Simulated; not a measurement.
A plane-wave DFT run (scalar-relativistic PAW potentials unless the input names others): input and command.

```yaml
crystal:
  lattice:
    - [3.6819313766, 2.1257640714, 5.0492868847]
    - [-3.6819313766, 2.1257640714, 5.0492868847]
    - [0.0, -4.2515281428, 5.0492868847]
  atoms:
    - { symbol: Sn, position: [0.5, 0.5, 0.5] }
    - { symbol: Sn, position: [0.0, 0.0, 0.0] }
    - { symbol: Sb, position: [0.9993959893, 0.5006040107, 0.75] }
    - { symbol: Sb, position: [0.75, 0.9993959893, 0.5006040107] }
    - { symbol: Sb, position: [0.5006040107, 0.75, 0.9993959893] }
    - { symbol: Sb, position: [0.0006040107, 0.4993959893, 0.25] }
    - { symbol: Sb, position: [0.25, 0.0006040107, 0.4993959893] }
    - { symbol: Sb, position: [0.4993959893, 0.25, 0.0006040107] }
basis:
  ecutwfc: 420
kpoints:
  mp_grid: { grid: [6, 5, 7] }
hamiltonian:
  xc: pbe
scf:
  occupations: { method: gaussian, width: 0.1 }
  max_iter: 80
output:
  forces: true
  eigenvalues: true
  stress: true
```

```bash
dft run input.yaml --threads 1 --pin off --max-ram 2560MiB --backend cpu --events-out ev --progress --plain --runs-dir out
```

Abridged log:
```
Basis set: ecut = 420 eV, 4631 PW (Γ), exchange–correlation on 90×90×90 points (8 copies of the dense FFT grid, shifted against one another)
Bands: 71, of which v1, the nominal top of the filled ones, is band 59 counted from 1 (58 counted from 0)
Symmetry: 2 space group operations
k-points: 106 of 210
SCF iter   1: F=—  HF=-50953.722515 eV  |F-HF|=—  |Δ(HF+E_count)|=         —  Δρ=1.38e-3  dr2=4.12e-3  ethr=1.77e-3  ⟨swp⟩=6.8  Hψ=29336  notcnv=0  defer=21
SCF iter   2: F=—  HF=-50953.718837 eV  |F-HF|=—  |Δ(HF+E_count)|=   3.68e-3  Δρ=9.25e-4  dr2=1.93e-3  ethr=3.49e-6  ⟨swp⟩=2.2  Hψ=14923  notcnv=0  defer=26
SCF iter   3: F=—  HF=-50953.718980 eV  |F-HF|=—  |Δ(HF+E_count)|=   1.43e-4  Δρ=4.89e-4  dr2=6.30e-4  ethr=1.64e-6  ⟨swp⟩=2.0  Hψ=13302  notcnv=0  defer=26
SCF iter   4: F=—  HF=-50953.719108 eV  |F-HF|=—  |Δ(HF+E_count)|=   1.27e-4  Δρ=1.71e-4  dr2=4.38e-5  ethr=5.33e-7  ⟨swp⟩=3.0  Hψ=13481  notcnv=0  defer=26
SCF iter   5: F=—  HF=-50953.719042 eV  |F-HF|=—  |Δ(HF+E_count)|=   6.57e-5  Δρ=5.66e-5  dr2=5.93e-6  ethr=3.71e-8  ⟨swp⟩=2.0  Hψ=13287  notcnv=0  defer=26
SCF iter   6: F=—  HF=-50953.719040 eV  |F-HF|=—  |Δ(HF+E_count)|=   1.42e-6  Δρ=9.27e-6  dr2=3.43e-7  ethr=5.02e-9  ⟨swp⟩=2.0  Hψ=13301  notcnv=0  defer=26
SCF iter   7: F=-50953.719040 eV  HF=-50953.719041 eV  |F-HF|=4.05e-8  |Δ(HF+E_count)|=   6.02e-8  Δρ=6.11e-6  dr2=6.31e-8  ethr=8.47e-11  ⟨swp⟩=10.0  Hψ=30879  notcnv=0
SCF 1 converged in 7 iterations: F = -50953.719040 eV  dr2 = 6.31e-8
SCF converged after 7 iterations
Free energy (F): -50953.719040 eV
Harris-Foulkes:  -50953.719041 eV  (|F-HF|=4.05e-8)
Internal energy: -50953.691238 eV  (E = F + TS)
E sigma→0 (E₀):  -50953.705139 eV
Entropy (-TS):   -0.027802 eV (-3.475 meV/atom)
Fermi energy:    9.909879 eV
--- Forces (eV/Å), atoms counted from 1 ---
  atom   1  Sn     0.00000000     0.00000000     0.00000000
  atom   2  Sn     0.00000000     0.00000000     0.00000000
  atom   3  Sb     0.00594210    -0.01763654     0.02904892
  atom   4  Sb    -0.03451991    -0.00091915    -0.00897204
  atom   5  Sb    -0.01235955    -0.00580363    -0.03783840
  atom   6  Sb    -0.00594210     0.01763654    -0.02904892
  atom   7  Sb     0.03451991     0.00091915     0.00897204
  atom   8  Sb     0.01235955     0.00580363     0.03783840
--- Stress (GPa, compression-positive) ---
        0.176579      -0.033417       0.127546
       -0.033417      -0.147002       0.084013
        0.127546       0.084013      -0.016233
  P = ⅓ Tr σ = 0.0044 GPa (0.044 kbar)
```

Question: Find the fault.

Answer: The fault is a mesh that breaks the symmetry (kpoints.mp_grid.grid: [6, 6, 6] → [6, 5, 7], the first being the value of the sound run). Setting it back cures it. The log, from which this was withheld above, says: «Warning: crystal.symmetry: narrowed to the stabiliser of the k-point mesh — unitary ops 12 → 2; excluded 10 operations that carry a point of the 6×5×7 mesh (shift [0, 0, 0]) off the mesh (the run samples exactly the mesh kpoints.mp_grid names, as under crystal.symmetry.detect: false, and its converged state has the mesh's symmetry, not the crystal's; ε∞ …» The run converged all the same, with an energy at zero smearing 1.89 meV/atom above the reference's, pressure 0.00 GPa, largest force 0.040 eV/Å, no gap on the mesh, so convergence alone doesn't show that an input is right. A reference run on usual settings, whose relaxation ended at this geometry, converged, and the end of its own relaxation has pressure 0.00 GPa, largest force 0.001 eV/Å, no gap on the mesh.

The run took 110 s on 1 thread of Arm Neoverse V1, on a shared host, peak memory 1.2 GiB.